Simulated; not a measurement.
This BeZn3Te4 structure is the end of a relaxation. The cell was found from a structure generator's guess, not taken from experiment.

All numbers below come from DFT PBE, scalar-relativistic, plane waves, PAW. Cutoff 420 eV, Γ-centred mesh, Gaussian smearing, no spin polarisation.

```yaml
crystal:
  lattice:
    - [-3.02502, 3.02502, 6.03793]
    - [3.02502, -3.02502, 6.03793]
    - [3.02502, 3.02502, -6.03793]
  atoms:
    - { symbol: Be, position: [0.50000, 0.50000, 0.00000] }
    - { symbol: Zn, position: [0.00000, 0.00000, 0.00000] }
    - { symbol: Zn, position: [0.25000, 0.75000, 0.50000] }
    - { symbol: Zn, position: [0.75000, 0.25000, 0.50000] }
    - { symbol: Te, position: [0.85449, 0.85449, 0.47071] }
    - { symbol: Te, position: [0.38377, 0.38377, 0.52929] }
    - { symbol: Te, position: [0.14551, 0.61623, 0.00000] }
    - { symbol: Te, position: [0.61623, 0.14551, 0.00000] }
```

Formation energies are uncorrected and refer to the elements' standard structures at the same level.

Question: Find its symmetry and describe it.

Answer: I-42m (No. 121), with Be and Zn ordered on zinc blende sites. Conventional cell: a = 6.050 Å, c = 12.076 Å. Around Be lie 4 Te at 2.47 Å; around Zn on a site of symmetry -42m lie 4 Te at 2.68 Å; Zn on a site of symmetry -4 has 4 Te at 2.66 Å; Te is surrounded by 1 Be at 2.47 Å and 3 Zn at 2.66–2.68 Å.

Question: How far does it lie from the elements in energy?

Answer: −0.433 eV/atom. It lies below the elements, which doesn't yet make it stable against other compounds or structures.

Question: Is it a metal?

Answer: No, the gap on the 6×6×6 mesh is 1.61 eV.

The last run used a 6×6×6 mesh for its 8-atom cell and Gaussian smearing of 0.02 eV. These runs have no spin–orbit coupling, which can matter for Te. Kohn–Sham gaps at this level usually fall short of measured ones. The missing spin–orbit coupling can work the other way here. The reference form of Te is held partly by dispersion forces, which this level lacks. Symmetry constrained the relaxation, so the result can be a saddle point.

Wall times with 8 atoms in the input, where recorded: PBE single point, 26 s; PBE cell relaxation (2 runs), 2.4 to 2.8 min each. They ran on one thread of Intel Xeon at 2.5 GHz (Skylake/Cascade Lake). Launch command: `dft run input.yaml --threads 1 --pin off --max-ram 2560MiB --backend cpu --events-out ev --progress --plain --runs-dir out`. The times give a sense of scale, and aren't a controlled comparison. The hosts were shared, and the program was a development build.
